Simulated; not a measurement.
## Structures of NaLiTi: which is lowest?

Plane-wave DFT with scalar-relativistic PAW potentials, cutoff 420 eV, Γ-centred meshes chosen by cell and gap, Gaussian smearing with energies taken to zero width. Every cell was relaxed (cell and atoms) in a run of its own, within the symmetry of its start. Functional: PBE.

Relaxed structures (starts from databases or built by putting these elements on another compound's sites):
A. P4/nmm, 6 atoms in the computed cell, a = 3.187 Å, c = 13.190 Å; sites (symmetry × multiplicity) Na 4mm × 2, Li -4m2 × 2, Ti 4mm × 2; start: built
B. P6_3/mmc, 6 atoms in the computed cell, a = 5.091 Å, c = 5.654 Å; sites (symmetry × multiplicity) Na -3m. × 2, Li -6m2 × 2, Ti -6m2 × 2; start: built

Q: Rank them by energy. Could pressure change the order?

A:
```tsv
structure	group	E − E(lowest) (meV/atom)	V (Å³/atom)	gap on mesh (eV)
A	P4/nmm	0.0	22.33	0.00
B	P6_3/mmc	449	21.15	0.00
```

A is lowest, 449 meV/atom under B. B is denser by 1.18 Å³/atom, so pressure favours it: ΔE/ΔV, with ΔE in eV and 1 eV/Å³ = 160.2 GPa, gives about 61 GPa for equal enthalpy if both cells were rigid; at such pressures compression changes ΔV much, so this is a scale only. Other structures may lie lower than all of these, and vibrations aren't counted.

Time and hardware: of two timed runs behind this (PBE cell relaxation; inputs of 6 atoms), the shorter took 86 s of wall time and the longer 2 min, on one thread of Arm Neoverse V1. Launch command: `dft run input.yaml --threads 1 --pin off --max-ram 2560MiB --backend cpu --events-out ev --progress --plain --runs-dir out`. The hosts were shared, and the program was a development build.
